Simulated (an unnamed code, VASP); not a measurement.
**ZnO (ZnO (10-10), 8 units) in two plane-wave programs**

Wanted: the spread between two codes on one cell, functional and k mesh. Of the first pair: The structure shown is the start of the unnamed-code relaxation below; VASP solves that cell, so the two are compared at the walk's first step.

Main program and level: unnamed code; plane waves, with VASP 6.6.1 beside it; PBE.

## 1. The structure

The cell holds 32 atoms: 16 Zn and 16 O. Its edges and angles: a = 3.250 Å, b = 5.210 Å, c = 38.640 Å, α = 90.0°, β = 90.0°, γ = 90.0°. It derives from ZnO (wurtzite ZnO). Vacuum lies along c.

## 2. The unnamed code: relaxation, PBE

The unnamed code runs on its default PAW (the set named soft_2) files.

The two programs are compared at the cell with which this relaxation starts, whose forces are those of its first step.

Input file input.yaml:

```yaml
crystal:
  lattice:
    - [3.25, 0.0, 0.0]
    - [0.0, 5.21, 0.0]
    - [0.0, 0.0, 38.6402721235]
  atoms:
    - { symbol: Zn, position: [0.0, 0.0, 0.2329176143] }
    - { symbol: O, position: [0.0, 0.382, 0.2329176143] }
    - { symbol: Zn, position: [0.5, 0.5, 0.2571978312] }
    - { symbol: O, position: [0.5, 0.882, 0.2571978312] }
    - { symbol: Zn, position: [0.5, 0.0, 0.305758265] }
    - { symbol: O, position: [0.5, 0.382, 0.305758265] }
    - { symbol: Zn, position: [0.0, 0.5, 0.3300384818] }
    - { symbol: O, position: [0.0, 0.882, 0.3300384818] }
    - { symbol: Zn, position: [0.0, 0.0, 0.3785989156] }
    - { symbol: O, position: [0.0, 0.382, 0.3785989156] }
    - { symbol: Zn, position: [0.5, 0.5, 0.4028791325] }
    - { symbol: O, position: [0.5, 0.882, 0.4028791325] }
    - { symbol: Zn, position: [0.5, 0.0, 0.4514395662] }
    - { symbol: O, position: [0.5, 0.382, 0.4514395662] }
    - { symbol: Zn, position: [0.0, 0.5, 0.4757197831] }
    - { symbol: O, position: [0.0, 0.882, 0.4757197831] }
    - { symbol: Zn, position: [0.0, 0.0, 0.5242802169] }
    - { symbol: O, position: [0.0, 0.382, 0.5242802169] }
    - { symbol: Zn, position: [0.5, 0.5, 0.5485604338] }
    - { symbol: O, position: [0.5, 0.882, 0.5485604338] }
    - { symbol: Zn, position: [0.5, 0.0, 0.5971208675] }
    - { symbol: O, position: [0.5, 0.382, 0.5971208675] }
    - { symbol: Zn, position: [0.0, 0.5, 0.6214010844] }
    - { symbol: O, position: [0.0, 0.882, 0.6214010844] }
    - { symbol: Zn, position: [0.0, 0.0, 0.6699615182] }
    - { symbol: O, position: [0.0, 0.382, 0.6699615182] }
    - { symbol: Zn, position: [0.5, 0.5, 0.694241735] }
    - { symbol: O, position: [0.5, 0.882, 0.694241735] }
    - { symbol: Zn, position: [0.5, 0.0, 0.7428021688] }
    - { symbol: O, position: [0.5, 0.382, 0.7428021688] }
    - { symbol: Zn, position: [0.0, 0.5, 0.7670823857] }
    - { symbol: O, position: [0.0, 0.882, 0.7670823857] }
kpoints:
  mp_grid: { grid: [8, 6, 1] }
hamiltonian:
  xc: pbe
scf:
  occupations: { method: fixed }
  convergence: { dr2_threshold: 1.0e-09 }
efield:
  axis: 3
  dipole_correction: true
  ramp_position: 0.97
  ramp_width: 0.06
relax:
  f_tol: 0.003
  max_steps: 100
output:
  write_potential: true
  write_density: true
  volumetric_format: npy
```

The run is started by

```sh
> dft run input.yaml --threads 16 --pin off --max-ram 32768MiB --backend cpu --events-out ev --progress --plain --runs-dir out
```

Numbers of over 12 decimals in the logs are rounded to 6 here.

The program printed:

```text
Engine: dft, aarch64-unknown-linux-gnu
Pseudopotentials: kind: paw
Pseudopotential: Zn, paw, valence charge 12, recommended cutoff 420 eV (normal), Zn.paw
Pseudopotential: O, paw, valence charge 6, recommended cutoff 420 eV (normal), O.paw
Functional definition: PBE
  parameter kappa = 0.804
  parameter beta = 0.066725
  exchange = pbe_x(kappa = kappa, mu = beta*pi^2/3)
  correlation = pbe_c(beta = beta)
Crystal: 32 atoms, lattice volume = 654.276 Å³
Basis set: ecut = 420 eV, 12903 PW (Γ), exchange–correlation on 48×72×540 points (8 copies of the dense FFT grid, shifted against one another)
Bands: 176, of which v1, the nominal top of the filled ones, is band 144 counted from 1 (143 counted from 0)
Symmetry: 2 space group operations
k-points: 20 of 48 (time reversal used)
Non-local potential: Zn, projectors of the file, l = 0: 2, l = 1: 2, l = 2: 3, l = 3: 1
Non-local potential: O, projectors of the file, l = 0: 2, l = 1: 2, l = 2: 1
PAW form: soft (Blöchl's): semilocal exchange-correlation on the pseudo side does not see the compensation charge
PAW one-centre angular grid: Zn, 590 points (default); XC on 64 Gauss nodes
PAW one-centre angular grid: O, 110 points (default); XC on 64 Gauss nodes
Initial density: superposition of atomic densities (neutral atoms: chi_scale 0, normalization atom), corrected by the library's trained network
Initial wavefunctions: pseudopotential atomic-orbital guess
Functional: x = pbe(κ = 0.804, μ = 0.219515), c = pbe(β = 0.066725)
SCF iter   1: F=—  HF=-62186.882090 eV  |F-HF|=—  |Δ(HF+E_count)|=         —  Δρ=1.30e-3  dr2=8.88e-3  ethr=1.77e-3  p=0.000 e·Å  D=1.05e-13 V/Å  ΔV_dip=-0.00 eV  dr2_dipole=2.02e-8  V_vac-E_F(+/−)=4.99/4.99 eV  ⟨swp⟩=5.2  Hψ=12765  notcnv=0  defer=600
efield: sawtooth ramp at fractional position 0.9700 (set: `efield.ramp_position`, or a place that a band, a saddle search or an elastic batch's reference lends), width 0.0600; the density the first Hamiltonian is built on has a dipole p = 0.000 e·Å; the dipole correction subtracts the counter field D = 1.05e-13 V/Å, which shifts the + side's vacuum level by -0.00 eV against the − side's; the planar-averaged density in the ramp window peaks in size at 3.3e-6 e/Å³
preconditioner: auto → Resta (q_TF=auto, 2.380 Å⁻¹)  ε∞=5.1  [insulator: Δε(μ)=0.490 eV  Ē_g=12.097 eV  n_scr=148 (ndim 8)  ℏωp=24.6 eV  f_vac=0.405  ε∞_Penn≈5.1  vacuum switching on, ρ_ref=1.1e-2 e/Å³]
SCF iter   2: F=—  HF=-62186.881877 eV  |F-HF|=—  |Δ(HF+E_count)|=   2.12e-4  Δρ=6.22e-4  dr2=1.84e-3  ethr=3.08e-6  p=0.000 e·Å  D=1.03e-5 V/Å  ΔV_dip=-0.00 eV  dr2_dipole=5.51e-9  V_vac-E_F(+/−)=5.05/5.05 eV  ⟨swp⟩=3.0  Hψ=8420  notcnv=0  defer=600
density mixer auto → msr1: gapped (density of states about μ 0.19 of a free-electron gas's, 148 screened modes)
SCF iter   3: F=—  HF=-62186.882516 eV  |F-HF|=—  |Δ(HF+E_count)|=   6.39e-4  Δρ=3.21e-4  dr2=6.72e-4  ethr=6.38e-7  p=0.000 e·Å  D=4.37e-6 V/Å  ΔV_dip=-0.00 eV  dr2_dipole=8.99e-10  V_vac-E_F(+/−)=5.07/5.07 eV  ⟨swp⟩=2.1  Hψ=5914  notcnv=0  defer=600
SCF iter   4: F=—  HF=-62186.882813 eV  |F-HF|=—  |Δ(HF+E_count)|=   2.97e-4  Δρ=8.55e-5  dr2=4.83e-5  ethr=2.33e-7  p=-0.000 e·Å  D=-2.39e-6 V/Å  ΔV_dip=0.00 eV  dr2_dipole=4.06e-10  V_vac-E_F(+/−)=5.10/5.10 eV  ⟨swp⟩=2.0  Hψ=5850  notcnv=0  defer=600
SCF iter   5: F=—  HF=-62186.882819 eV  |F-HF|=—  |Δ(HF+E_count)|=   6.08e-6  Δρ=5.03e-5  dr2=1.44e-5  ethr=1.68e-8  p=-0.000 e·Å  D=-4.58e-7 V/Å  ΔV_dip=0.00 eV  dr2_dipole=1.74e-11  V_vac-E_F(+/−)=5.10/5.10 eV  ⟨swp⟩=2.0  Hψ=5702  notcnv=0  defer=585
SCF iter   6: F=—  HF=-62186.882938 eV  |F-HF|=—  |Δ(HF+E_count)|=   1.18e-4  Δρ=2.25e-5  dr2=3.69e-6  ethr=5.00e-9  p=0.000 e·Å  D=2.70e-7 V/Å  ΔV_dip=-0.00 eV  dr2_dipole=6.26e-13  V_vac-E_F(+/−)=5.10/5.10 eV  ⟨swp⟩=2.0  Hψ=6211  notcnv=0  defer=566
SCF iter   7: F=—  HF=-62186.882938 eV  |F-HF|=—  |Δ(HF+E_count)|=   7.97e-7  Δρ=1.18e-5  dr2=8.85e-7  ethr=1.28e-9  p=0.000 e·Å  D=2.94e-7 V/Å  ΔV_dip=-0.00 eV  dr2_dipole=3.92e-13  V_vac-E_F(+/−)=5.10/5.10 eV  ⟨swp⟩=2.0  Hψ=5617  notcnv=0  defer=566
SCF iter   8: F=—  HF=-62186.882938 eV  |F-HF|=—  |Δ(HF+E_count)|=   6.57e-8  Δρ=3.70e-6  dr2=1.04e-7  ethr=3.07e-10  p=0.000 e·Å  D=3.13e-7 V/Å  ΔV_dip=-0.00 eV  dr2_dipole=6.59e-15  V_vac-E_F(+/−)=5.10/5.10 eV  ⟨swp⟩=2.0  Hψ=5626  notcnv=0  defer=566
SCF iter   9: F=—  HF=-62186.882938 eV  |F-HF|=—  |Δ(HF+E_count)|=   6.20e-8  Δρ=1.92e-6  dr2=2.49e-8  ethr=3.60e-11  p=0.000 e·Å  D=3.18e-7 V/Å  ΔV_dip=-0.00 eV  dr2_dipole=5.32e-12  V_vac-E_F(+/−)=5.10/5.10 eV  ⟨swp⟩=2.0  Hψ=5615  notcnv=0  defer=566
SCF iter  10: F=—  HF=-62186.882938 eV  |F-HF|=—  |Δ(HF+E_count)|=   6.93e-9  Δρ=1.38e-6  dr2=1.07e-8  ethr=8.66e-12  p=0.000 e·Å  D=7.35e-8 V/Å  ΔV_dip=-0.00 eV  dr2_dipole=1.90e-13  V_vac-E_F(+/−)=5.10/5.10 eV  ⟨swp⟩=2.0  Hψ=5895  notcnv=0  defer=566
[...]
k-point 1: bands = [... 140 lower, 1.5383, 1.5636, 1.8292, 1.8303, 3.1618, 3.4458, 3.8720, 4.3998, ... 28 higher]
  k-point 2: bands = [... 140 lower, 1.5111, 1.5166, 1.6734, 1.6752, 4.1210, 4.3111, 4.6201, 5.0175, ... 28 higher]
  k-point 19: bands = [... 140 lower, 0.4657, 0.4657, 0.8905, 0.8905, 6.9672, 6.9672, 7.4206, 7.4206, ... 28 higher]
--- Relaxed structure (9 steps of the walk, 8 accepted, 0 SCFs on fresh bases) ---
  F+E_penalty+E_count = -62187.57404211 eV   max|allowed force component| = 2.731e-4 eV/Å
  atoms:
    - { symbol: Zn, position: [3.4999774993711416e-18, 0.036152, 0.235569] }
    - { symbol: O, position: [-8.506439085885779e-18, 0.386673, 0.226473] }
    - { symbol: Zn, position: [0.5, 0.498343, 0.248920] }
    - { symbol: O, position: [0.5, 0.879486, 0.252629] }
    - { symbol: Zn, position: [0.5, 0.000536076, 0.302999] }
    - { symbol: O, position: [0.5, 0.380905, 0.300491] }
    - { symbol: Zn, position: [-5.796740207636125e-18, 0.493709, 0.325647] }
    - { symbol: O, position: [-3.990787291630974e-18, 0.878459, 0.327015] }
    - { symbol: Zn, position: [-3.158425508575567e-18, -0.0033454, 0.376206] }
    - { symbol: O, position: [-4.420914878457308e-18, 0.379762, 0.375250] }
    - { symbol: Zn, position: [0.5, 0.495350, 0.400618] }
    - { symbol: O, position: [0.5, 0.879190, 0.401267] }
    - { symbol: Zn, position: [0.5, -0.00402219, 0.450371] }
    - { symbol: O, position: [0.5, 0.379580, 0.449842] }
    - { symbol: Zn, position: [-6.800445951434435e-19, 0.495761, 0.475205] }
    - { symbol: O, position: [0, 0.879460, 0.475665] }
    - { symbol: Zn, position: [6.800434966922179e-19, -0.00423928, 0.524795] }
    - { symbol: O, position: [0, 0.379460, 0.524335] }
    - { symbol: Zn, position: [0.5, 0.495978, 0.549629] }
    - { symbol: O, position: [0.5, 0.879580, 0.550158] }
    - { symbol: Zn, position: [0.5, -0.00464961, 0.599382] }
    - { symbol: O, position: [0.5, 0.379190, 0.598733] }
    - { symbol: Zn, position: [3.1584259196444662e-18, 0.496655, 0.623794] }
    - { symbol: O, position: [4.420914242206479e-18, 0.879762, 0.624750] }
    - { symbol: Zn, position: [5.796740460641945e-18, -0.00629096, 0.674353] }
    - { symbol: O, position: [3.990787700886525e-18, 0.378459, 0.672985] }
    - { symbol: Zn, position: [0.5, 0.500536, 0.697001] }
    - { symbol: O, position: [0.5, 0.880905, 0.699509] }
    - { symbol: Zn, position: [0.5, -0.00165708, 0.751080] }
    - { symbol: O, position: [0.5, 0.379486, 0.747371] }
    - { symbol: Zn, position: [-3.499976023274112e-18, 0.536152, 0.764431] }
    - { symbol: O, position: [8.506440354516442e-18, 0.886673, 0.773527] }
```

It took 4.1 min on 16 threads of Arm Neoverse V1, shared host; peak memory 8.4 GiB.

## 3. VASP: single point, PBE, start cell, pair 1

The same cell, functional and mesh now go to VASP, with its own data sets.

Lines of VASP's logs that name or quote its potential files are left out.

Input file INCAR:

```
SYSTEM = ZnO
PREC = Accurate
ENCUT = 520
EDIFF = 1E-06
NELM = 120
ISMEAR = 0
SIGMA = 0.01
LREAL = Auto
ALGO = Normal
GGA = PE
NBANDS = 168
LORBIT = 11
LWAVE = .FALSE.
LCHARG = .FALSE.
ISIF = 2
LDIPOL = .TRUE.
IDIPOL = 3
DIPOL = 0.5 0.5 0.5
LVHAR = .TRUE.
LASPH = .TRUE.
GGA_COMPAT = .FALSE.
EFERMI = MIDGAP
NELMDL = -8
KPAR = 4
```

Input file POSCAR:

```
ZnO
1.0
    3.2500000000      0.0000000000      0.0000000000
    0.0000000000      5.2100000000      0.0000000000
    0.0000000000      0.0000000000     38.6402721235
Zn O
16 16
Direct
    0.0000000000      0.0000000000      0.2329176143
    0.5000000000      0.5000000000      0.2571978264
    0.5000000000      0.0000000000      0.3057582634
    0.0000000000      0.5000000000      0.3300384883
    0.0000000000      0.0000000000      0.3785989124
    0.5000000000      0.5000000000      0.4028791244
    0.5000000000      0.0000000000      0.4514395743
    0.0000000000      0.5000000000      0.4757197864
    0.0000000000      0.0000000000      0.5242802104
    0.5000000000      0.5000000000      0.5485604225
    0.5000000000      0.0000000000      0.5971208724
    0.0000000000      0.5000000000      0.6214010844
    0.0000000000      0.0000000000      0.6699615085
    0.5000000000      0.5000000000      0.6942417335
    0.5000000000      0.0000000000      0.7428021704
    0.0000000000      0.5000000000      0.7670823825
    0.0000000000      0.3820000000      0.2329176143
    0.5000000000      0.8820000000      0.2571978264
    0.5000000000      0.3820000000      0.3057582634
    0.0000000000      0.8820000000      0.3300384883
    0.0000000000      0.3820000000      0.3785989124
    0.5000000000      0.8820000000      0.4028791244
    0.5000000000      0.3820000000      0.4514395743
    0.0000000000      0.8820000000      0.4757197864
    0.0000000000      0.3820000000      0.5242802104
    0.5000000000      0.8820000000      0.5485604225
    0.5000000000      0.3820000000      0.5971208724
    0.0000000000      0.8820000000      0.6214010844
    0.0000000000      0.3820000000      0.6699615085
    0.5000000000      0.8820000000      0.6942417335
    0.5000000000      0.3820000000      0.7428021704
    0.0000000000      0.8820000000      0.7670823825
```

Input file KPOINTS:

```
Automatic mesh
0
Gamma
8 6 1
0 0 0
```

PAW data sets: Zn and O (PBE family, release 64).

The run is started by

```sh
> mpirun -np 4 vasp_std
```

The program printed:

```text
[banner, memory and clock lines left out]
running    4 mpi-ranks, on    1 nodes
[...]
LDA part: xc-table for (Slater+PW92), standard interpolation
 POSCAR, INCAR and KPOINTS ok, starting setup
[...]
entering main loop
       N       E                     dE             d eps       ncg     rms          rms(c)
DAV:   1     0.366650291799E+04    0.36665E+04   -0.13085E+05  6784   0.211E+03
DAV:   2     0.718262893925E+03   -0.29482E+04   -0.28121E+04  6880   0.564E+02
DAV:   3    -0.657459425416E+02   -0.78401E+03   -0.75464E+03  7272   0.254E+02
DAV:   4    -0.164951075977E+03   -0.99205E+02   -0.97898E+02  7480   0.903E+01
[...]
DAV:  35    -0.140161822840E+03   -0.12933E-05   -0.38611E-08  4360   0.106E-03    0.337E-04
DAV:  36    -0.140161824132E+03   -0.12916E-05   -0.32892E-08  4264   0.885E-04    0.265E-04
DAV:  37    -0.140161824996E+03   -0.86419E-06   -0.23369E-08  4328   0.730E-04
   1 F= -.14016182E+03 E0= -.14016182E+03  d E =0.000000E+00
```

Hardware: 4 MPI ranks of Intel Xeon 6975P-C (Granite Rapids), shared host.

Parts of OUTCAR (step 3):

```text
  Total       10.9686607      7.6061081     10.7885335      0.0000000      0.0000000      0.0000000
  in kB       26.8598092     18.6256662     26.4187179      0.0000000      0.0000000      0.0000000
  external PRESSURE =      23.9680644 kB  Pullay stress =       0.0000000 kB

 POSITION                                       TOTAL-FORCE (eV/Angst)
 -----------------------------------------------------------------------------------
      0.00000      0.00000      9.00000         0.000000      1.352665      0.885923
      1.62500      2.60500      9.93819         0.000000     -0.651929     -0.840316
      1.62500      0.00000     11.81458         0.000000      0.274349      0.174104
      0.00000      2.60500     12.75278         0.000000     -0.064520     -0.090703
      0.00000      0.00000     14.62917         0.000000      0.074397      0.024496
      1.62500      2.60500     15.56736         0.000000      0.026274     -0.015453
      1.62500      0.00000     17.44375         0.000000      0.046809      0.003507
      0.00000      2.60500     18.38194         0.000000      0.040525     -0.003236
      0.00000      0.00000     20.25833         0.000000      0.040525      0.003236
      1.62500      2.60500     21.19652         0.000000      0.046809     -0.003507
      1.62500      0.00000     23.07291         0.000000      0.026274      0.015453
      0.00000      2.60500     24.01111         0.000000      0.074397     -0.024496
      0.00000      0.00000     25.88750         0.000000     -0.064520      0.090703
      1.62500      2.60500     26.82569         0.000000      0.274349     -0.174104
[...]
-----------------------------------------------------------------------------------
    total drift:                                0.000000     -0.095757      0.002581

  FREE ENERGIE OF THE ION-ELECTRON SYSTEM (eV)
  ---------------------------------------------------
  free  energy   TOTEN  =      -140.1618249961 eV

  energy  without entropy=     -140.1618249961  energy(sigma->0) =     -140.16182500

[... 3 further parts left out ...]
[key lines of the parts left out:]
E-fermi :  -1.0415
```

## 4. Comparison

Known differences besides the potentials themselves: fixed occupations in the unnamed code, narrow Gaussian smearing in VASP; the cutoff is 420 eV in the unnamed code and 520 eV in VASP (PREC = Accurate, projectors in real space). Total energies have different zeros and are not compared.

Forces on 8 of the 32 atoms, those with the largest forces and the largest differences (eV/Å; atoms numbered as in POSCAR):

| atom | unnamed code x, y, z | VASP x, y, z |
| --- | --- | --- |
| Zn1 | 0.000, 1.368, 0.943 | 0.000, 1.353, 0.886 |
| Zn2 | 0.000, -0.657, -0.830 | 0.000, -0.652, -0.840 |
| Zn15 | 0.000, -0.657, 0.830 | 0.000, -0.652, 0.840 |
| Zn16 | 0.000, 1.368, -0.943 | 0.000, 1.353, -0.886 |
| O17 | 0.000, -0.730, -0.009 | 0.000, -0.701, -0.069 |
| O18 | 0.000, -0.101, -0.926 | 0.000, -0.122, -0.924 |
| O31 | 0.000, -0.101, 0.926 | 0.000, -0.122, 0.924 |
| O32 | 0.000, -0.730, 0.009 | 0.000, -0.701, 0.069 |

The forces differ by 14 meV/Å r.m.s., which is 4.1 % of the r.m.s. force of 0.335 eV/Å (both taken over all components). Where the cell holds vacuum, a pressure given here is an average over it and none of the material.

## 5. The unnamed code: relaxation, PBE

This run makes the geometry at which the two programs are then compared.

The structure compared here is the end of the unnamed-code relaxation.

This is the run of step 2 again, met here at its other cell.

(Part 1 of 2 ends here.)

[Lines on the potential files, build, host, timing and source positions are cut from VASP's logs without a mark.]

[Logs are printed without paths, hosts, clocks, repeated set-up lines and the standing remarks that a program may print on its own settings, such as how far it seeks lower states.]

[Hosts, paths, dates, database ids (printed as entryN), source tags and the programs' standing remarks are cut or masked in the printed files.]

[VASP runs that did not converge can be left out without a line of their own.]
